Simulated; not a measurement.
# Cs$_{2}$NaYCl$_{6}$: input and output

The input, for the program (plane waves, PAW):

```yaml
crystal:
  lattice:
    - [0.0, 5.425614, 5.425614]
    - [5.425614, 0.0, 5.425614]
    - [5.425614, 5.425614, 0.0]
  atoms:
    - { symbol: Na, position: [0.5, 0.5, 0.5] }
    - { symbol: Cl, position: [0.7554, 0.2446, 0.2446] }
    - { symbol: Cl, position: [0.2446, 0.7554, 0.2446] }
    - { symbol: Cl, position: [0.2446, 0.7554, 0.7554] }
    - { symbol: Cl, position: [0.7554, 0.2446, 0.7554] }
    - { symbol: Cl, position: [0.2446, 0.2446, 0.7554] }
    - { symbol: Cl, position: [0.7554, 0.7554, 0.2446] }
    - { symbol: "Y", position: [0.0, 0.0, 0.0] }
    - { symbol: Cs, position: [0.25, 0.25, 0.25] }
    - { symbol: Cs, position: [0.75, 0.75, 0.75] }
  symmetry: { tolerance: 0.0003 }
kpoints:
  mp_grid: { grid: [4, 4, 4], shift: [0, 0, 0] }
  band_path:
    path:
      - [0.0, 0.0, 0.0]
      - [0.5, 0.0, 0.5]
      - [0.625, 0.25, 0.625]
      - [0.375, 0.375, 0.75]
      - [0.0, 0.0, 0.0]
      - [0.5, 0.5, 0.5]
      - [0.5, 0.25, 0.75]
      - [0.5, 0.0, 0.5]
    npoints: 8
magnetization:
  spin_polarized: false
scf:
  occupations: { method: fermi_dirac }
  lower_state_search: "off"
  max_iter: 200
hamiltonian:
  pseudopotentials: { kind: paw }
  xc: r2scan
basis:
  ecutwfc: 500
  fft_grid_basis: typed
output:
  forces: true
  stress: true
  eigenvalues: true
  bader: true
  populations: true
  elf: true
  write_potential: true
  volumetric_format: npy
  dos:
    e_range: [-12, 8]
    de: 0.05
    projected: { site_lists: { Cl: [Cl], Cs: [Cs], Na: [Na], "Y": ["Y"] } }
checkpoint:
  read: saved_state
```

The run starts from an earlier solution of this cell. 

Parts of the output:

```
SCF iter   1: F=-23246.0551 eV  Δρ=3.26e-4  dr2=1.82e-4  dr2_τ=1.23e-4
SCF iter   2: F=-23246.0552 eV  Δρ=1.77e-4  dr2=6.78e-5  dr2_τ=3.06e-5
SCF iter   3: F=-23246.0555 eV  Δρ=2.46e-5  dr2=3.56e-6  dr2_τ=2.98e-7
SCF iter   4: F=-23246.0555 eV  Δρ=9.00e-6  dr2=2.53e-7  dr2_τ=9.34e-8
SCF iter   5: F=-23246.0555 eV  Δρ=3.08e-6  dr2=1.75e-8  dr2_τ=7.10e-9
Free energy (F): -23246.0555 eV
Harris-Foulkes:  -23246.0555 eV  (|F-HF|=3.41e-8)
Internal energy: -23246.0555 eV  (E = F + TS)
E sigma→0 (E₀):  -23246.0555 eV
Fermi energy:    4.2058 eV
--- Per-component energies (eV) ---
  E_band       = -672.7513
  E_kinetic    = 1674.9498
  E_local      = -4401.7677  (includes V_loc(G=0)·N_el)
  E_nonlocal   = 392.8670
  E_hartree    = 1533.6560
  E_xc         = -1158.1793
  E_vxc        = -1366.5064  (∫ρ·V_xc dr)
  E_paw        = -17294.8880  (= ΣΔE_a)
  E_vpaw       = -113.4678  (= ΣTr[D̂ρ^β])
  E_aug_tail   = 0.0002  (compensation charges beyond the density's cutoff)
  E_vtau       = 73.8608  (kinetic-family band-sum trace: ∫τ·v_τ [+ j·A + Jᵃ·Aᵃ] dr)
  E_ewald      = -3991.7945
  E_core_change = -0.8989  (= ΣΔE_core)
  E_smearing   =  0.0000  (= −TS)
--- Forces (eV/Å), atoms counted from 1 ---
  atom   1  Na     0.0000     0.0000     0.0000
  atom   2  Cl    -0.1517     0.0000     0.0000
  atom   3  Cl     0.0000    -0.1517     0.0000
  atom   4  Cl     0.1517     0.0000     0.0000
  atom   5  Cl     0.0000     0.1517     0.0000
  atom   6  Cl     0.0000     0.0000    -0.1517
  atom   7  Cl     0.0000     0.0000     0.1517
  atom   8  Y      0.0000     0.0000     0.0000
  atom   9  Cs     0.0000     0.0000     0.0000
  atom  10  Cs     0.0000     0.0000     0.0000
--- Stress (GPa, compression-positive) ---
       -0.8013       0.0000       0.0000
        0.0000      -0.8013       0.0000
        0.0000       0.0000      -0.8013
  P = ⅓ Tr σ = -0.8013 GPa (-8.013 kbar)
--- Löwdin populations: 10 sites ---
  site symbol       q [e]
     0     Na      8.2978
     1     Cl      7.5200
     2     Cl      7.5200
     3     Cl      7.5200
     4     Cl      7.5200
     5     Cl      7.5200
     6     Cl      7.5200
     7      Y      9.9825
     8     Cs      8.1923
     9     Cs      8.1923
  spilling = 0.0027 (of n_electrons = 80.0000)
--- Bader charges: 10 sites ---
  site symbol  charge [e]  shift [e]
     0     Na      0.8889     0.0004
     1     Cl     -0.8109     0.0001
     2     Cl     -0.8109     0.0001
     3     Cl     -0.8109     0.0001
     4     Cl     -0.8109     0.0001
     5     Cl     -0.8109     0.0001
     6     Cl     -0.8109     0.0001
     7      Y      2.1879     0.0001
     8     Cs      0.8942     0.0000
     9     Cs      0.8942     0.0000
```

Origin: a known structure type with other elements, at an estimated volume, so it need not be a known compound.

Cost: the run behind this (10 atoms in its input) took 1.9 min of wall time on one thread (processor not recorded). The program was a development build.
